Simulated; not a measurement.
# Li3Ge4N: a bulk modulus from differences

The structure comes from a proposed guess, relaxed at this level; another structure or a mixture of phases may lie lower.

Computed with DFT PBE, scalar-relativistic, plane waves, PAW. Settings of the last relaxation (8-atom cell): 420 eV, 12×12×4 k points, Gaussian smearing of 0.01 eV, no spin polarisation.

```cif
data_structure
_symmetry_space_group_name_H-M 'P3m1'
_symmetry_Int_Tables_number 156
_cell_length_a 3.9673
_cell_length_b 3.9673
_cell_length_c 9.7287
_cell_angle_alpha 90.000
_cell_angle_beta 90.000
_cell_angle_gamma 120.000
_cell_volume 132.61
loop_
_atom_site_label
_atom_site_type_symbol
_atom_site_symmetry_multiplicity
_atom_site_Wyckoff_symbol
_atom_site_fract_x
_atom_site_fract_y
_atom_site_fract_z
_atom_site_occupancy
Li1 Li 1 a 0.00000 0.00000 0.17557 1
Li2 Li 1 b 0.33333 0.66667 0.03070 1
Li3 Li 1 c 0.66667 0.33333 0.95821 1
Ge1 Ge 1 a 0.00000 0.00000 0.78289 1
Ge2 Ge 1 b 0.33333 0.66667 0.32618 1
Ge3 Ge 1 c 0.66667 0.33333 0.42767 1
Ge4 Ge 1 c 0.66667 0.33333 0.68363 1
N1 N 1 a 0.00000 0.00000 0.98015 1
```

The cell was set to several volumes, with shape and atoms relaxed at each where symmetry leaves them free. Pressure is positive in compression, and energies count from the lowest row.

```
row  V (Å³/atom)  P (GPa)  ΔE (meV/atom)  gap on mesh (eV)
  1       14.587     9.32           51.5              0.17
  2       15.084     6.39           27.3              0.21
  3       15.582        ?              ?                 ?
  4       16.079     1.79            2.7              0.25
  5       16.576     0.01            0.0              0.26
  6       17.073    -1.51            2.4              0.19
  7       17.571    -2.77            9.1              0.05
  8       18.234    -4.12           23.4              0.00
```

Question: Find B = −V·ΔP/ΔV from rows 4 and 6 and from rows 1 and 2, and from the two its slope B′ and its value B0 at zero pressure.

Answer: Rows 4 and 6 give −(16.079 + 17.073)/2 × (-1.51 − (1.79))/(17.073 − 16.079) = 55.0 GPa at a mean pressure of 0.14 GPa. Rows 1 and 2 give −(14.587 + 15.084)/2 × (6.39 − (9.32))/(15.084 − 14.587) = 87.5 GPa at a mean pressure of 7.86 GPa. So B′ = (87.5 − 55.0)/(7.86 − (0.14)) = 4.21 and B0 = 55.0 − 4.21 × (0.14) = 54.4 GPa. A third-order Birch–Murnaghan fit to all the energies gives B0 = 54.3 GPa and B′ = 4.6.

Question: Estimate the pressure and energy of row 3.

Answer: From row 5, V0 = 16.576 × (1 + (0.01)/54.4) = 16.579 Å³/atom. Murnaghan's form P = (B0/B′)·[(V0/V)^B′ − 1] gives (54.4/4.21) × [(16.579/15.582)^4.21 − 1] = 3.86 GPa; the computed pressure is 3.90 GPa, so the estimate is off by -0.04 GPa. The work of compression from row 4, with the mean of the two pressures, gives ΔE = 2.7 + (3.86 + 1.79)/2 × (16.079 − 15.582)/160.2 × 1000 = 11.5 meV/atom (1 eV/Å³ = 160.2 GPa); the computed value is 11.4 meV/atom. Its gap on the mesh is 0.23 eV.

Kohn–Sham gaps at this level usually fall short of measured ones. Small gaps are read on the mesh alone, and bands can cross between its points. All volumes keep the k mesh of the relaxed cell. A later test with randomly moved atoms came back to the same energy, though modes that don't fit the test's cell weren't probed.

Wall times with 8 atoms in the input, where recorded: PBE cell relaxation (2 runs), 67 s to 3.8 min each; PBE fixed-volume relaxation (7 runs), 2.5 to 4 min each. They ran on one thread of Intel Xeon at 2.7 GHz. Launch command: `dft run input.yaml --threads 1 --pin off --max-ram 2560MiB --backend cpu --events-out ev --progress --plain --runs-dir out`. The times give a sense of scale, and aren't a controlled comparison. The hosts were shared with other jobs. The program was a development build.
